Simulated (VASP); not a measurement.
A VASP 6.6.1 single-point calculation on AlAs

INCAR

```
NELM = 120
NSW = 0
LWAVE = .FALSE.
ENCUT = 520
ISIF = 2
PREC = Accurate
LASPH = .TRUE.
SIGMA = 0.02
IBRION = -1
LREAL = .FALSE.
GGA = PE
ISMEAR = -1
NBANDS = 11
EDIFF = 1E-7
LCHARG = .FALSE.
TIME = 0.4
ALGO = Damped
```

KPOINTS

```
KPOINTS created by Atomic Simulation Environment
0
Gamma
8 8 8
0 0 0
```

POSCAR

```
Al As
 1.0000000000000000
     0.0000000000000000    2.8673138842000001    2.8117171924000002
     2.8673138842000001    0.0000000000000000    2.8117171924000002
     2.8673138842000001    2.8673138842000001    0.0000000000000000
 Al  As
   1   1
Cartesian
  0.0000000000000000  0.0000000000000000  0.0000000000000000
  1.4336569421000001  1.4336569421000001  1.4058585962000001
```

The recommended PBE PAW datasets give the neutral cell 8 valence electrons.

Command

```
mpirun -np 1 vasp_std
```

**Question.** How does this run end, and what does it give?

**Answer.** It converged. Results: gap between bands v and c on the k mesh 1.35 eV; least direct gap on the k mesh 1.84 eV; pressure 1.3 GPa. Band v is the last that the valence electrons fill when counted band by band, and c is the next.

OSZICAR

```
N       E                     dE             d eps       ncg     rms           ort
DAV:   1     0.384518116210E+02    0.38452E+02   -0.31720E+03   649   0.638E+02
DAV:   2    -0.912488848854E+00   -0.39364E+02   -0.37073E+02   649   0.132E+02
DAV:   3    -0.790596429701E+01   -0.69935E+01   -0.67312E+01   649   0.570E+01
DAV:   4    -0.925408875314E+01   -0.13481E+01   -0.13230E+01   649   0.260E+01
DAV:   5    -0.952532991401E+01   -0.27124E+00   -0.26638E+00   649   0.108E+01
SDA:   6    -0.918240901719E+01    0.34292E+00   -0.19244E+00   649   0.481E+00   0.000E+00
DMP:   7    -0.932262583464E+01   -0.14022E+00   -0.78712E-01   649   0.113E+00   0.220E+00
DMP:   8    -0.936797982832E+01   -0.45354E-01   -0.13478E-01   649   0.227E-01   0.289E-01
DMP:   9    -0.937469642332E+01   -0.67166E-02   -0.67309E-02   649   0.174E-01  -0.141E-02
DMP:  10    -0.937930757997E+01   -0.46112E-02   -0.36818E-02   649   0.708E-02   0.557E-02
DMP:  11    -0.938161197938E+01   -0.23044E-02   -0.10687E-02   649   0.188E-02   0.208E-02
DMP:  12    -0.938221545807E+01   -0.60348E-03   -0.39207E-03   649   0.868E-03   0.293E-03
DMP:  13    -0.938246325514E+01   -0.24780E-03   -0.18798E-03   649   0.374E-03   0.252E-03
DMP:  14    -0.938257829237E+01   -0.11504E-03   -0.57726E-04   649   0.104E-03   0.104E-03
DMP:  15    -0.938260928298E+01   -0.30991E-04   -0.18648E-04   649   0.427E-04   0.103E-04
DMP:  16    -0.938262069442E+01   -0.11411E-04   -0.10486E-04   649   0.224E-04   0.101E-04
DMP:  17    -0.938262775415E+01   -0.70597E-05   -0.42816E-05   649   0.738E-05   0.870E-05
DMP:  18    -0.938263039493E+01   -0.26408E-05   -0.11808E-05   649   0.211E-05   0.219E-05
DMP:  19    -0.938263109422E+01   -0.69929E-06   -0.48194E-06   649   0.106E-05   0.390E-06
DMP:  20    -0.938263142302E+01   -0.32880E-06   -0.25463E-06   649   0.485E-06   0.397E-06
DMP:  21    -0.938263159263E+01   -0.16961E-06   -0.93095E-07   649   0.152E-06   0.212E-06
DMP:  22    -0.938263164964E+01   -0.57015E-07   -0.29340E-07   649   0.525E-07   0.546E-07
   1 F= -.93826316E+01 E0= -.93826316E+01  d E =-.587663E-11
```

On sound settings PBE gives a gap of 1.35 eV on its mesh and a pressure of 1.3 GPa for the intended cell.

Cost: the VASP run behind this (2 atoms in its input) needed 32 s of wall time on one MPI rank of Intel Xeon Platinum 8488C. The host was shared, so the time is rough.
